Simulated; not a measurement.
# Tl2S: rattling a relaxed structure

The cell was reached from a generator's guess, though it ends in a space group that the part of the Crystallography Open Database at hand lists for this formula.

Computed with DFT PBE, scalar-relativistic, plane waves, PAW. Plane waves to 420 eV, a k mesh through Γ of 12×12×6 on the computed 3-atom cell and Gaussian smearing (0.01 eV); no spin polarisation.

The cell below (3 atoms, space group P-3m1 (No. 164)) is relaxed within its symmetry.

```yaml
crystal:
  lattice:
    - [4.27491, 0.00000, 0.00000]
    - [-2.13745, 3.70218, 0.00000]
    - [0.00000, 0.00000, 6.36489]
  atoms:
    - { symbol: Tl, position: [0.66667, 0.33333, 0.74207] }
    - { symbol: Tl, position: [0.33333, 0.66667, 0.25793] }
    - { symbol: S, position: [0.00000, 0.00000, 0.00000] }
```

For the test a repeat of it with 6 atoms (edges 4.27, 6.36, 7.40 Å) was strained at random (σ = 1.5 % a component), the atoms were moved at random (σ = 0.10 Å), and all was relaxed again on a coarse 6×4×4 mesh (in the run’s order of axes) with 0.20 eV smearing, with no symmetry imposed.

Weakly bound directions are ill-defined at this level, which has no dispersion term. These runs have no spin–orbit coupling, which can matter for Tl.

Question: Is the structure stable against such a distortion?

Answer: It returns, within 1 meV/atom of the unmoved cell on that mesh and with the same symmetry when read at 0.1 Å (P-1 at 0.01 Å, so small strains and shifts remain). So it is stable against the distortions that fit this cell and that this random move excites. Modes that don't fit the cell aren't tested.

Wall times, where recorded: PBE single point (6 atoms), 3.9 s; PBE cell relaxation (2 runs, 3 to 6 atoms), 16 to 42 s each. They ran on one thread of AMD EPYC 9R45 (Zen 5). Launch command: `dft run input.yaml --threads 1 --pin off --max-ram 2560MiB --backend cpu --events-out ev --progress --plain --runs-dir out`. This isn't a like-for-like benchmark. The hosts were shared with other jobs. The program was a development build.
